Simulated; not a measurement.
Relaxed sheet of LuSI:

```xyz
3
Lattice="3.9063 0.0000 0.0000 -1.9531 3.3829 0.0000 0.0000 0.0000 32.0000" Properties=species:S:1:pos:R:3 pbc="T T F"
Lu    0.0000    0.0000   16.3021
S     0.0000    2.2553   17.5934
I     0.0000    2.2553   14.1044
```

The calculation used DFT PBE+D3(BJ), scalar-relativistic, plane waves, PAW. Plane waves to 420 eV, a k mesh through Γ of 9×9×1 on the computed 3-atom cell and Gaussian smearing (0.02 eV); no spin polarisation. The sheet is isolated along c (Coulomb cut-off).

Atoms relax at each strain; gaps are the least on the k mesh and, where one was run, the band path; stress is positive in compression. Unstrained, the thickness is 3.489 Å; its gap was read on the k mesh alone and doesn't compare with the rows, so it is left out.

Task: How does it respond to strain along x (y held)?

Result: 
| strain (%) | ΔE (meV/cell) | σxx (N/m) | σyy (N/m) | gap | thickness (Å) |
| --- | --- | --- | --- | --- | --- |
| -2 | 9.6 | 1.19 | 0.41 | 2.25 eV | 3.508 |
| +2 | 8.9 | -1.06 | -0.40 | 2.45 eV | 3.469 |
| +5 | 52.5 | -2.43 | -1.01 | 2.48 eV | 3.446 |

Spin-orbit coupling is left out, which matters for the bands of heavy elements. The sheet is a generated trial structure of the 1H type, which may not exist.

The stresses at ±2 % give C11 = 56 N/m along the strain and C12 = 20 N/m across it. The energy's curvature, (ΔE₊ + ΔE₋)/(ε²·A) with A = 13.21 Å², gives 56 N/m for C11.

Wall times with 3 atoms in the input, where recorded: PBE+D3(BJ) cell relaxation, 24 s; PBE+D3(BJ) relaxation (3 runs), 95 s to 1.8 min each. They ran on 2 threads of Arm Neoverse V1. Launch command: `dft run input.yaml --threads 2 --pin off --max-ram 5632MiB --backend cpu --events-out ev --progress --plain --runs-dir out`. The times give a sense of scale, and aren't a controlled comparison. The hosts were shared, and the program was a development build.
